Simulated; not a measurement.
**Run, BaBRh3**

The input, for the program (plane waves, PAW):

```yaml
crystal:
  lattice:
    - [4.277419, 0.0, 0.0]
    - [0.0, 4.277419, 0.0]
    - [0.0, 0.0, 4.277419]
  atoms:
    - { symbol: Rh, position: [0.0, 0.5, 0.5], spin: 1, spin_axis: [0.0, 0.0, 1.0] }
    - { symbol: Rh, position: [0.5, 0.0, 0.5], spin: 1, spin_axis: [0.0, 0.0, 1.0] }
    - { symbol: Rh, position: [0.5, 0.5, 0.0], spin: 1, spin_axis: [0.0, 0.0, 1.0] }
    - { symbol: Ba, position: [0.0, 0.0, 0.0] }
    - { symbol: B, position: [0.5, 0.5, 0.5] }
kpoints:
  mp_grid: { grid: [6, 6, 6], shift: [0, 0, 0] }
  band_path:
    path:
      - [0.0, 0.0, 0.0]
      - [0.0, 0.5, 0.0]
      - [0.5, 0.5, 0.0]
      - [0.0, 0.0, 0.0]
      - [0.5, 0.5, 0.5]
      - [0.0, 0.5, 0.0]
      - [0.5, 0.5, 0.5]
      - [0.5, 0.5, 0.0]
    npoints: 8
magnetization:
  noncollinear: true
  spin_orbit: true
scf:
  occupations: { method: cold, width: 0.2895 }
  lower_state_search: "off"
  max_iter: 200
hamiltonian:
  pseudopotentials: { kind: paw_fr }
  xc: r2scan
basis:
  ecutwfc: 500
  fft_grid_basis: typed
output:
  forces: true
  stress: true
  eigenvalues: true
  bader: true
  populations: true
  elf: true
  write_potential: true
  volumetric_format: npy
  dos:
    e_range: [-12, 8]
    de: 0.05
    projected: { site_lists: { B: [B], Ba: [Ba], Rh: [Rh] } }
    method: { smearing: { sigma: 0.1, scheme: gaussian } }
checkpoint:
  read: saved_state
```

The saved state is an earlier solution for the same cell, perhaps on another mesh. The state carries no moments; the state need not be the lowest.

Parts of the output:

```
Pseudopotentials: kind: paw_fr
Pseudopotential: Rh, paw_fr, valence charge 17, recommended cutoff 500 eV (meta_gga), Rh.paw#standard-fr
Pseudopotential: Ba, paw_fr, valence charge 10, recommended cutoff 500 eV (meta_gga), Ba.paw#standard-fr
Pseudopotential: B, paw_fr, valence charge 3, recommended cutoff 500 eV (meta_gga), B.paw#standard-fr
Functional definition: r2SCAN
  exchange = r2scan_x(k0 = k0, k1 = k1, a1 = a1)
  correlation = r2scan_c
Crystal: 5 atoms, lattice volume = 78.261 Å³
Basis set: ecut = 500 eV, 1935 PW (Γ), exchange–correlation on 128×128×128 points (64 copies of the dense FFT grid, shifted against one another)
Bands: 78, of which v1, the nominal top of the filled ones, is band 64 counted from 1 (63 counted from 0)
Symmetry: 8 space group operations + 8 with time reversal
Magnetic group: BNS 123.345 (UNI 1005), of the structure as read, at distance tolerance 4.3e-5 Å
k-points: 40 of 216 (time reversal used)
Initial density: read from a saved state, or passed on in memory by an earlier SCF of this step, an earlier step, the calling program or the single point that the run made first
Starting moments: Σ|m| = 3 μB on 3 of 5 sites; this step starts from the density that it was given
Functional: x = r2scan, c = r2scan; τ floored in thin density (d = 2e-4 eV/Å³)
SCF iter   1: F=—  Δρ=1.50e-2  dr2=2.26e-2  dr2_τ=2.87e-3  dr2_m=1.99e-3  |M|=8.18e-2 ∫|m|=1.09e-1 μB
SCF iter   2: F=—  S|Δr|=    0.00e0  Δρ=1.03e-2  dr2=6.47e-3  dr2_τ=3.26e-3  dr2_m=6.20e-6  |M|=8.14e-2 ∫|m|=1.08e-1 μB  κ⁻¹=1.0e0(r=1)
SCF iter   3: F=—  S|Δr|=    0.00e0  Δρ=4.99e-3  dr2=1.31e-3  dr2_τ=8.35e-4  dr2_m=4.77e-7  |M|=8.16e-2 ∫|m|=1.09e-1 μB  κ⁻¹=2.7e-2(r=2)
SCF iter   4: F=—  S|Δr|=    0.00e0  Δρ=4.67e-4  dr2=7.53e-5  dr2_τ=4.87e-6  dr2_m=1.44e-7  |M|=8.15e-2 ∫|m|=1.09e-1 μB  κ⁻¹=1.7e-3(r=3)
SCF iter   5: F=—  S|Δr|=    0.00e0  Δρ=2.20e-4  dr2=1.77e-5  dr2_τ=1.13e-6  dr2_m=1.42e-7  |M|=8.10e-2 ∫|m|=1.08e-1 μB  κ⁻¹=1.8e-4(r=4)
SCF iter   6: F=—  S|Δr|=    0.00e0  Δρ=6.62e-5  dr2=2.91e-6  dr2_τ=7.48e-8  dr2_m=1.82e-7  |M|=8.03e-2 ∫|m|=1.07e-1 μB  κ⁻¹=2.1e-5(r=5)
SCF iter   7: F=—  S|Δr|=    0.00e0  Δρ=6.30e-5  dr2=1.82e-6  dr2_τ=9.44e-8  dr2_m=2.23e-7  |M|=7.95e-2 ∫|m|=1.06e-1 μB  κ⁻¹=1.7e-6(r=6)
SCF iter   8: F=—  S|Δr|=    0.00e0  Δρ=3.64e-5  dr2=3.72e-8  dr2_τ=2.13e-8  dr2_m=2.45e-7  |M|=7.87e-2 ∫|m|=1.05e-1 μB  κ⁻¹=7.3e-8(r=7)
SCF iter   9: F=—  S|Δr|=    0.00e0  Δρ=3.75e-5  dr2=2.19e-8  dr2_τ=1.93e-8  dr2_m=2.57e-7  |M|=7.79e-2 ∫|m|=1.04e-1 μB  κ⁻¹=4.2e-8(r=8)
SCF iter  10: F=—  S|Δr|=    0.00e0  Δρ=3.78e-5  dr2=1.48e-9  dr2_τ=1.92e-8  dr2_m=2.60e-7  |M|=7.70e-2 ∫|m|=1.03e-1 μB  κ⁻¹=6.8e-8(r=8)
…
SCF iter  29: F=—  S|Δr|=    0.00e0  Δρ=3.09e-5  dr2=3.61e-9  dr2_τ=1.28e-8  dr2_m=1.73e-7  |M|=6.24e-2 ∫|m|=8.35e-2 μB
SCF iter  30: F=—  S|Δr|=    0.00e0  Δρ=2.84e-5  dr2=1.32e-9  dr2_τ=1.49e-8  dr2_m=1.46e-7  |M|=6.17e-2 ∫|m|=8.25e-2 μB  κ⁻¹=1.0e0(r=1)
SCF iter  31: F=—  S|Δr|=    0.00e0  Δρ=2.22e-5  dr2=2.69e-9  dr2_τ=7.94e-9  dr2_m=8.93e-8  |M|=5.63e-2 ∫|m|=7.53e-2 μB  κ⁻¹=3.6e-2(r=2)
SCF iter  32: F=—  S|Δr|=    0.00e0  Δρ=1.71e-5  dr2=6.84e-9  dr2_τ=4.85e-9  dr2_m=5.35e-8  |M|=4.94e-2 ∫|m|=6.61e-2 μB  κ⁻¹=2.6e-2(r=3)
SCF iter  33: F=—  S|Δr|=    0.00e0  Δρ=1.01e-5  dr2=1.20e-8  dr2_τ=1.82e-9  dr2_m=1.84e-8  |M|=2.62e-2 ∫|m|=3.51e-2 μB  κ⁻¹=2.3e-3(r=4)
SCF iter  34: F=—  S|Δr|=    0.00e0  Δρ=1.00e-5  dr2=1.20e-8  dr2_τ=1.79e-9  dr2_m=1.81e-8  |M|=2.60e-2 ∫|m|=3.48e-2 μB  κ⁻¹=7.1e-6(r=5)
SCF iter  35: F=-25333.6503 eV  S|Δr|=    0.00e0  Δρ=1.71e-6  dr2=1.12e-9  dr2_τ=2.54e-11  dr2_m=9.44e-11  |M|=3.36e-3 ∫|m|=4.48e-3 μB  κ⁻¹=2.4e-7(r=6)
SCF iter  36: F=-25333.6503 eV  S|Δr|=    0.00e0  Δρ=1.14e-6  dr2=3.15e-10  dr2_τ=3.07e-11  dr2_m=2.22e-10  |M|=3.04e-3 ∫|m|=4.06e-3 μB  κ⁻¹=1.1e-7(r=7)
SCF iter  37: F=-25333.6503 eV  S|Δr|=    0.00e0  Δρ=1.27e-6  dr2=2.18e-10  dr2_τ=2.53e-11  dr2_m=3.02e-10  |M|=5.03e-3 ∫|m|=6.72e-3 μB  κ⁻¹=1.1e-7(r=8)
SCF iter  38: F=-25333.6503 eV  S|Δr|=    0.00e0  Δρ=6.18e-7  dr2=1.97e-10  dr2_τ=5.21e-12  dr2_m=3.11e-11  |M|=1.51e-3 ∫|m|=2.02e-3 μB
Magnetization: |M| = 0.0015 μB,  M = ( 0.0000, +0.0000, +0.0015) μB
Absolute magnetization: 0.0020 μB (∫|m|, with the PAW one-centre terms)
  site 0: m = (+0.0000,  0.0000, +0.0005) μB, |m| = 0.0005 μB  (R = 0.88 Å)
  site 1: m = ( 0.0000, +0.0000, +0.0005) μB, |m| = 0.0005 μB  (R = 0.88 Å)
  site 2: m = (+0.0000, +0.0000, +0.0005) μB, |m| = 0.0005 μB  (R = 0.88 Å)
  site 3: m = ( 0.0000, +0.0000,  0.0000) μB, |m| = 0.0000 μB  (R = 1.25 Å)
  site 4: m = ( 0.0000,  0.0000, -0.0001) μB, |m| = 0.0001 μB  (R = 0.88 Å)
Free energy (F): -25333.6503 eV
Harris-Foulkes:  -25333.6503 eV  (|F-HF|=9.64e-10)
Internal energy: -25333.6482 eV  (E = F + TS)
E sigma→0 (E₀):  -25333.6496 eV
Entropy (-TS):   -0.0021 eV (-0.422 meV/atom)
Fermi energy:    16.8895 eV
Step filling:    the computed levels leave a gap of 0.0008 eV = 0.0 smearing widths at the electron count; against every level under it full and every level over it empty, smearing changes F+E_penalty+E_count by -19.268 meV and its σ→0 estimate by -18.564 meV
--- Stress (GPa, compression-positive) ---
        4.9834       0.0000       0.0000
        0.0000       4.9834       0.0000
        0.0000       0.0000       4.9834
  P = ⅓ Tr σ = 4.9834 GPa (49.834 kbar)
--- Löwdin populations: 5 sites ---
  site symbol       q [e]
     0     Rh     17.0773
     1     Rh     17.0773
     2     Rh     17.0773
     3     Ba      8.3281
     4      B      3.8014
  spilling = 0.0100 (of n_electrons = 64.0000)
--- Bader charges: 5 sites ---
  site symbol  charge [e]  shift [e]  m_x [muB]  m_y [muB]  m_z [muB]
     0     Rh     -0.3060     0.0030     0.0000     0.0000     0.0006
     1     Rh     -0.3060     0.0030     0.0000     0.0000     0.0006
     2     Rh     -0.3060     0.0030     0.0000     0.0000     0.0006
     3     Ba      1.0832     0.0000     0.0000     0.0000    -0.0001
     4      B     -0.1651     0.0090     0.0000     0.0000    -0.0001
```

Origin: a known structure type with other elements, at an estimated volume, so it need not be a known compound. Caveats: wide smearing.

Cost: the run behind this (5 atoms in its input) took 12 min of wall time on 2 threads (processor not recorded). The program was a development build.
